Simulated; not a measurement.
**Two states of Cu2NiSnS4**

```yaml
crystal:
  lattice:
    - [0.00000, 5.45509, 0.00000]
    - [5.45509, 0.00000, 0.00000]
    - [2.72755, 2.72755, -5.35768]
  atoms:
    - { symbol: Ni, position: [0.00000, 0.00000, 0.00000] }
    - { symbol: Sn, position: [0.50000, 0.50000, 0.00000] }
    - { symbol: Cu, position: [0.25000, 0.75000, 0.50000] }
    - { symbol: Cu, position: [0.75000, 0.25000, 0.50000] }
    - { symbol: S, position: [0.37700, 0.37700, 0.73600] }
    - { symbol: S, position: [0.62300, 0.11300, 0.26400] }
    - { symbol: S, position: [0.88700, 0.88700, 0.73600] }
    - { symbol: S, position: [0.11300, 0.62300, 0.26400] }
```

Single point with r2SCAN. Cutoff 500 eV, PAW datasets, 5×5×5 Γ-centred k mesh, fermi-dirac filling (width 0.1 eV).

State A: no moments (no spin polarisation). State B: Ni1 up (collinear spin).

Problem. Compare the two self-consistent states.

Solution. State B is lower by 59.0 meV an atom at zero smearing; in free energy at this smearing B lies -49.8 meV an atom from A.

| state | free energy (meV/atom) | largest moment in a small sphere (μB) | net moment (μB/cell) | gap on mesh (eV) | pressure (GPa) | largest force (eV/Å) |
| --- | --- | --- | --- | --- | --- | --- |
| A | 49.8 | 0.00 | 0.00 | metal | -3.3 | 0.95 |
| B | 0.0 | 1.32 | 1.87 | metal | -1.9 | 0.67 |

Origin: a known structure type with other elements, at an estimated volume, so it need not be a known compound. Caveats: the state breaks the symmetry of the cell; semilocal functionals often miss the gap of such magnets.

Run times: of two timed runs behind this (inputs of 8 atoms), the shorter needed 1.9 min of wall time and the longer 11 min, on one thread (processor not recorded). The program was a development build.
